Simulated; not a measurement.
This run works on a generated trial structure, not on a known crystal.

Input and command of a plane-wave DFT calculation:

```yaml
crystal:
  lattice:
    - [2.89468261, 0.0, 0.0]
    - [-1.44734131, 2.50686868, 0.0]
    - [0.0, 0.0, 2.82332463]
  atoms:
    - { symbol: Co, position: [0.0, 0.0, 0.0], spin: 3.0 }
    - { symbol: Pd, position: [0.66666667, 0.33333333, 0.5] }
basis:
  ecutwfc: 420
kpoints:
  mp_grid: { grid: [6, 6, 6] }
hamiltonian:
  xc: pbe
scf:
  occupations: { method: gaussian, width: 0.1 }
  lower_state_search: "off"
output:
  forces: true
  stress: true
  eigenvalues: true
  populations: true
magnetization:
  spin_polarized: true
relax:
  adjacent_minimum: "off"
  f_tol: 0.04
  max_steps: 70
  cell: { stress_tol: 0.4 }
```

```bash
dft run input.yaml --threads 1 --pin off --max-ram 2560MiB --backend cpu --events-out ev --progress --plain --runs-dir out
```

Processor: Intel(R) Xeon(R) Processor @ 2.50GHz (Skylake/Cascade Lake), 1 thread, on a host shared with other jobs.

Q: How long does it run, and how much memory does it take?

A: About 3 min, peak memory 0.4 GiB. It solves 23 bands at 28 k points (after reduction by symmetry) with about 537 plane waves (on the last cell), in 229 SCF iterations over 20 ionic steps.
